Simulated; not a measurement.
All cells below were computed with r2SCAN (plane-wave PAW, no spin polarisation, atoms fixed as given).

Problem. Rank them by pressure, from most stretched to most compressed.
A.
Y2Pd2Ru (500 eV, 5×5×10 mesh on the cell that ran, as a rule the primitive one, fermi-dirac 0.1 eV)
Space group P4/mbm (No. 127). a = 7.277 Å, b = 7.277 Å, c = 3.464 Å, α = 90.00°, β = 90.00°, γ = 90.00°
```tsv
atom	site	symmetry	x	y	z
Y	4h	m.2m	0.1734	0.6734	0.5000
Pd	4g	m.2m	0.3749	0.8749	0.0000
Ru	2a	4/m..	0.0000	0.0000	0.0000
```
B.
Cd3Br (500 eV, 4×4×4 mesh on the cell that ran, as a rule the primitive one, fermi-dirac 0.1 eV)
```
CELL_PARAMETERS angstrom
4.48228 0.01079 0.00818
0.01079 4.49427 0.00926
0.00818 0.00926 4.49604
ATOMIC_POSITIONS crystal
Cd 0.98978 0.49193 0.49970
Cd 0.50216 0.99131 0.49904
Cd 0.50393 0.50048 0.98393
Br 0.00733 0.00171 0.99386
```
C.
LuGePt (500 eV, 8×8×8 mesh on the cell that ran, as a rule the primitive one, fermi-dirac 0.1 eV)
Space group Imm2 (No. 44). a = 4.286 Å, b = 7.114 Å, c = 7.441 Å, α = 90.00°, β = 90.00°, γ = 90.00°
| atom | site | symmetry | x | y | z |
| --- | --- | --- | --- | --- | --- |
| Pt | 4d | m.. | 0.0000 | 0.2783 | 0.6860 |
| Lu | 2b | mm2 | 0.5000 | 0.0000 | 0.8140 |
| Lu | 2a | mm2 | 0.0000 | 0.0000 | 0.3750 |
| Ge | 4d | m.. | 0.5000 | 0.2940 | 0.5160 |

Solution. C (-0.7 GPa), B (6.4 GPa), A (12.3 GPa).

Origins: LuGePt, a known structure type with other elements, at an estimated volume; Cd3Br, a known structure type with other elements, at an estimated volume; Y2Pd2Ru, a known structure type with other elements, at an estimated volume. Caveats for one or more cells: many states at the Fermi level without spin polarisation, so a magnetic state may lie lower; the k mesh is coarse if the cell is a metal.

Run times: 3 timed runs behind this (inputs of 4 to 10 atoms) took 69 s to 8.7 min of wall time each, on one thread (processor not recorded). The program was a development build.
